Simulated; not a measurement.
# Two states of Na₂Ti₂Sb₂O

```
Sb Na Ti O
1.0
     4.27716    0.00000    0.00000
    -0.17531    4.24838    0.00000
     0.00000    0.00000   22.87380
Sb Na Ti O
2 2 2 1
Direct
  0.22766 0.25101 0.41529
  0.19392 0.27384 0.58767
  0.67410 0.79650 0.62840
  0.71320 0.75259 0.37160
  0.68652 0.29516 0.50738
  0.22733 0.80898 0.49920
  0.68419 0.77050 0.50711
```

The numbers come from plane-wave PAW DFT: PBE, with U = 4.0 eV and J = 0.66 eV on Ti d (all-electron-ortho-atomic projectors), dipole correction along c with an applied field of 0.052 V/Å, 420 eV, 4×4×1 Γ-centred k points, fermi-dirac occupations (width 0.1 eV). Nothing was relaxed.

State A: Ti5 up, Ti6 down (collinear spin). State B: Ti5 up, Ti6 up (collinear spin).

Task: Compare the two self-consistent states.

Result: State B is lower by 1.5 meV an atom at zero smearing; in free energy at this smearing B lies -3.0 meV an atom from A. So small a gap isn't resolved on this mesh where a state is a metal.

```json
{"state": "A", "free energy (meV/atom)": "3.0", "largest moment in a small sphere (μB)": "0.59", "net moment (μB/cell)": "0.02", "gap on mesh (eV)": "0.09 (under the smearing)", "pressure (GPa)": "1.0", "largest force (eV/Å)": "1.81"}
{"state": "B", "free energy (meV/atom)": "0.0", "largest moment in a small sphere (μB)": "0.78", "net moment (μB/cell)": "2.09", "gap on mesh (eV)": "metal", "pressure (GPa)": "1.0", "largest force (eV/Å)": "1.88"}
```

Origin: a slab in vacuum, so it need not be a known compound. Caveats: the exchange-correlation potential is rough where the density is thin; the k mesh is coarse if the cell is a metal; atoms or cell far from equilibrium; stress is the mean over slab and vacuum.

Time and hardware: of two timed runs behind this (inputs of 7 atoms), the shorter needed 47 s of wall time and the longer 55 s, on one thread (processor not recorded). The program was a development build.
